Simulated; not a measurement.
A single-point run of the program (plane waves, PAW) on Al2BP3, ordered on the zincblende lattice (Imm2) with 6 atoms a cell, with the lines that name the functional removed. The cell was relaxed beforehand with r2SCAN.

```yaml
crystal:
  lattice:
    - [-1.80383, 5.48555, 2.62904]
    - [1.80383, -5.48555, 2.62904]
    - [1.80383, 5.48555, -2.62904]
  atoms:
    - { symbol: B, position: [0.00633, 0.00633, 0.00000] }
    - { symbol: P, position: [0.79807, 0.29807, 0.50000] }
    - { symbol: Al, position: [0.66422, 0.00147, 0.66275] }
    - { symbol: P, position: [0.37047, 0.22133, 0.14915] }
    - { symbol: Al, position: [0.33872, 0.00147, 0.33725] }
    - { symbol: P, position: [0.07218, 0.22133, 0.85085] }
```

```
Pseudopotential: B, paw, valence charge 3, recommended cutoff 500 eV
Pseudopotential: P, paw, valence charge 5, recommended cutoff 500 eV
Pseudopotential: Al, paw, valence charge 3, recommended cutoff 500 eV
Crystal: 6 atoms, lattice volume = 104.057 Å³
Basis set: ecut = 500 eV, 2655 PW (Γ), FFT grids on a1+a2, a2, a2+a3
Bands: 17, of which v1, the nominal top of the filled ones, is band 12 counted from 1 (11 counted from 0)
Symmetry: 4 space group operations
Space group: Imm2 (ITA 44)
k-points: 95 of 512 (time reversal used)
SCF 1 converged in 6 iterations: F = -3517.776111 eV  dr2 = 8.66e-8
SCF converged after 6 iterations
Free energy (F): -3517.776111 eV
Fermi energy:    6.462709 eV
--- Per-component energies (eV) ---
  E_band       = 18.924098
  E_kinetic    = 306.048787
  E_local      = -258.412103
  E_nonlocal   = 131.353384
  E_hartree    = 80.093913
  E_xc         = -281.286918
  E_vxc        = -299.824439
  E_paw        = -2754.064364
  E_vpaw       = -33.443655
  E_vtau       = 13.013559
  E_ewald      = -741.097625
  E_core_change = -0.411185
--- Forces (eV/Å), atoms counted from 1 ---
  atom   1  B       0.00000      0.00000    -0.00454
  atom   2  P       0.00000      0.00000      0.00401
  atom   3  Al      0.00000      0.00049      0.00063
  atom   4  P       0.00000      0.00028    -0.00035
  atom   5  Al      0.00000    -0.00049      0.00063
  atom   6  P       0.00000    -0.00028    -0.00035
--- Stress (GPa, compression-positive) ---
       -0.009177       0.000000       0.000000
        0.000000       0.006616       0.000000
        0.000000       0.000000       0.002183
  P = ⅓ Tr σ = -0.0001 GPa (-0.001 kbar)
--- Band table (eV; the first three rows and the last of 95) ---
  k-point 0: bands = […, 1.6069, 3.1918, 5.0339, 5.9472, 6.0720, 6.4627, 8.2670, 9.6871, 10.0043, 10.0350, …]
  k-point 1: bands = […, 1.8466, 2.5577, 4.2965, 5.4242, 5.7137, 5.8219, 9.2626, 9.9683, 10.1864, 10.6683, …]
  k-point 2: bands = […, 1.8770, 2.3390, 3.4500, 3.7918, 4.7281, 5.3998, 9.6003, 9.7172, 10.7006, 11.0847, …]
  k-point 94: bands = […, 2.9532, 3.1010, 4.1069, 4.3633, 5.8339, 6.1711, 7.6620, 8.2509, 10.3117, 10.5449, …]
```

bands.tsv, columns around the gap (it counts bands from 0):
```tsv
# k_distance	band_7	band_8	band_9	band_10	band_11	band_12	band_13	band_14	band_15
# fermi_ev = 6.462709
# [0, 0, 0] at k_distance = 0.000000
# [0.5, -0.5, 0.5] at k_distance = 0.572704
# [0.2770327702, -0.2770327702, 0.7229672298] at k_distance = 1.349355
# [-0.2770327702, 0.2770327702, 0.2770327702] at k_distance = 1.952227
# [0.3074241407, 0.3074241407, -0.3074241407] at k_distance = 3.165070
# [0.6925758593, -0.3074241407, 0.3074241407] at k_distance = 3.800151
# [0, 0.5, 0] at k_distance = 4.851407
# [0.25, 0.25, 0.25] at k_distance = 5.137759
# [0.5, 0, 0] at k_distance = 6.008572
# levels_relative_to = fermi_ev
0.000	-3.271	-1.429	-0.515	-0.391	0.000	1.804	3.224	3.542	3.572
0.573	-3.362	-2.356	-2.099	-0.629	-0.292	1.199	1.788	3.849	4.082
1.349	-3.769	-3.498	-2.991	-2.480	-1.728	1.782	1.895	2.314	2.802
1.952	-3.769	-3.498	-2.991	-2.480	-1.728	1.782	1.895	2.314	2.802
3.165	-2.675	-1.662	-1.106	-0.998	-0.653	1.382	2.553	3.643	3.753
3.800	-2.675	-1.662	-1.106	-0.998	-0.653	1.382	2.553	3.643	3.753
4.851	-4.338	-3.199	-2.920	-1.504	-1.350	2.521	3.882	3.964	3.976
5.138	-4.272	-2.771	-2.758	-1.836	-1.834	3.064	3.243	4.105	4.259
6.009	-2.653	-2.167	-1.266	-1.081	-0.790	1.842	3.214	3.718	4.173
```
In order the rows are Γ, X, F₀, Σ₀, Λ₀, G₀, R, W, S.

Q: Which level of theory was used?
A. LC-ωPBE
B. r2SCAN
C. LDA
D. PBE

A: B. r2SCAN. The term E_vtau belongs to a meta-GGA, which reads the kinetic-energy density. There is no exchange loop, so no exact exchange. The stress vanishes on a cell relaxed with r2SCAN. With r2SCAN the valence top lies at Γ and the conduction bottom at X, 1.20 eV higher; the smallest vertical gap, at X, is 1.49 eV. Within one family of functionals the choice rests on the size of the gap and stress, not on a line of the log.

Command: `dft run input.yaml --threads 4 --pin off --max-ram 6451MiB --backend cpu --events-out ev --progress --plain --runs-dir out`. It took 19 s on 4 threads of Arm Neoverse V1, with other jobs on the host, load about 0.6 per core; peak host memory 0.65 GiB.

The calculation is spin-unpolarised, and the structure need not be a phase that has been made.
